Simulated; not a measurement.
**Charge transition levels of W started on a Ga site in wurtzite GaN**

Supercell of 96 atoms (a = 9.548 Å, b = 11.025 Å, c = 10.371 Å, α = 90.00°, β = 90.00°, γ = 90.00°), the single k point (¼, ¼, ¼) without its symmetry partners, the program with PAW and plane waves, without spin–orbit coupling. Each charge state was relaxed with PBEsol; other functionals are single points on PBEsol atoms; where several starts ran, each row takes the lowest. The valence top and gap of the host come from its small cell on a dense mesh, with the band extrema sought between the mesh points, lined up by the mean potential. Energies hold the monopole and alignment terms (assumed dielectric constant 9.5) and put the Fermi level at the host's valence top.

PBEsol (host gap 1.87 eV):

| charge | energy less that of q = +3 (eV) | moment (μB) | nearest atoms to the placed atom or the middle of the vacant sites (Å) |
| --- | --- | --- | --- |
| +3 | 0.000 | 0 (no spin) | N 1.87, N 1.88, N 1.88, N 1.88 |
| +2* | 0.961 | 1.0 | N 1.91, N 1.92, N 1.93, N 1.94 |
| +1* | 2.390 | 2.0 | N 1.97, N 1.97, N 1.97, N 2.03 |
| 0* | 5.039 | 2.9 | N 1.96, N 1.97, N 1.97, N 2.03 |
| −1* | 8.023 | 2.0 | N 1.96, N 1.97, N 1.97, N 2.03 |

Task: Where do the PBEsol transition levels lie? A level (q/q′) is [E(q′) − E(q)]/(q − q′).

Result: Among the charges computed, from the valence top: (+3/+2) at 0.96 eV (with a starred state); (+2/+1) at 1.43 eV (with a starred state); (+1/0) at 2.65 eV (with a starred state), above the gap; (0/−1) at 2.98 eV (with a starred state), above the gap.

Task: With a host gap of 3.19 eV, estimate where HSE06 puts the levels of the charges +3, +2, +1.

Result: Among the charges computed, from the valence top: (+3/+2) at 1.44 eV; (+2/+1) at 1.91 eV.

HSE06 (host gap 3.19 eV):

```csv
charge,energy less that of q = +3 (eV),moment (μB),nearest atoms to the placed atom or the middle of the vacant sites (Å)
+3,0.000,0 (no spin),"N 1.87, N 1.88, N 1.88, N 1.88"
+2,1.438,1.0,"N 1.91, N 1.92, N 1.93, N 1.94"
+1,3.348,2.0,"N 1.97, N 1.97, N 1.97, N 2.03"
```

Task: By HSE06 the formation energies against the elements at the valence top are -2.33 eV (q = +3), -0.89 eV (q = +2), 1.02 eV (q = +1). Which of these states is stable with the Fermi level 0.80 eV above the valence top?

Result: E(q) + q·E_F gives 0.07 eV (q = +3), 0.71 eV (q = +2), 1.82 eV (q = +1), so q = +3 (charges beyond the list could lie lower).

* the charge sits partly or wholly in a band of the host, so this cell can't place a level with this state, and a match or miss with it says little.

A level within a few tenths of an eV of an edge may be shallow, or near the edge only because that functional's gap is too small. A cell of this size at one k point can't place a shallow carrier.

Semilocal functionals tend to spread a hole or an electron that a hybrid traps, and a hybrid on PBEsol atoms lacks the distortion that traps it.

By PBEsol the host's top filled band at this k point lies 0.13 eV below the valence top and its lowest empty band 1.00 eV above the conduction edge. A charge in those bands shifts the levels by as much, and the point-charge term doesn't apply to it.

A level outside the gap means that one of its two charge states isn't stable for a Fermi level in the gap, in this cell.

In HSE06, W on the Ga site is a deep multiple donor, with (+3/+2) at 1.44 eV and (+2/+1) at 1.91 eV, both in the middle part of the gap. Electron counting explains this: a group 6 metal replacing trivalent Ga has three electrons beyond those needed for bonding, so the +3 state corresponds formally to W(VI) with an empty 5d shell. The moments of 1.0 and 2.0 μB for +2 and +1 fit d¹ and d² fillings with parallel spins, probably in the weakly antibonding e orbitals of a near-tetrahedral nitride site. Repulsion within the 5d shell puts the second level above the first, while exchange between the parallel spins limits their separation.

Among the computed charges, +3 is favoured in p-type material, where W would therefore tend to compensate acceptors. The formation energies against the elements don't by themselves establish solubility, which also depends on the Ga and W chemical potentials during growth and on the Fermi level.

Wall times, where recorded: PBEsol single point (4 runs), 2 to 21 s each on 2 to 8 threads, plus one NVIDIA GB300 GPU for 2 of the runs; PBEsol relaxation (5 runs, 96 atoms), 6.4 to 15 s each on one NVIDIA GB200 or GB300 GPU, with 8 threads; HSE06 single point (7 runs), 15 s to 13 min each on 2 to 8 threads, plus one NVIDIA GB200 or GB300 GPU for 5 of the runs. They ran on 2 to 8 threads of Arm Neoverse V2 (where recorded), plus one NVIDIA GB200 or GB300 GPU for 12 of the runs. This isn't a like-for-like benchmark. Some machines were shared with other jobs. The program was a development build.
